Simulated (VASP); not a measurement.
GaP, 4 atoms in the cell. It takes space group P6_3mc (No. 186, hexagonal). The conventional cell has a = 3.555 Å, b = 3.555 Å, c = 5.775 Å, α = 90.00°, β = 90.00°, γ = 120.00°. Around Ga (site symmetry 3m) lie 4 P at 2.16 to 2.22 Å. Around P (site symmetry 3m) lie 4 Ga at 2.16 to 2.22 Å. The cell was built by a generator and needn't be a form met in nature.

```yaml
Program: VASP 6.6.1
Task: molecular dynamics
Functional: LDA
Potentials_or_basis: VASP PAW LDA potentials, release 64 (Ga_d, P)
Cutoff: 520 eV
k_mesh: 5 × 5 × 3
Occupations: methfessel-paxton, width 0.115 eV
Spin: no spin polarisation
Dipole_correction: no
Further_INCAR_settings: ALGO = Fast; EDIFF = 1e-05; ISYM = 0; IBRION = 0; POTIM = 1.5; NSW = 30
```

Potentials or basis: VASP PAW LDA potentials, release 64 (Ga_d, P).

Launch:

```console
$ cat potpaw_LDA.64/Ga_d/POTCAR potpaw_LDA.64/P/POTCAR > POTCAR
$ mpirun -np 1 vasp_std > vasp.out
```

Hardware: 1 thread of Intel(R) Xeon(R) Platinum 8488C (Sapphire Rapids), with other jobs on the host.

**Question.** How long does it take, and how much memory?

**Answer.** Wall time 6.4 min on 1 thread of Intel(R) Xeon(R) Platinum 8488C (Sapphire Rapids), on a shared host, peak memory 0.24 GiB. Counts: scf iterations 130, k points 38, ion steps 30.
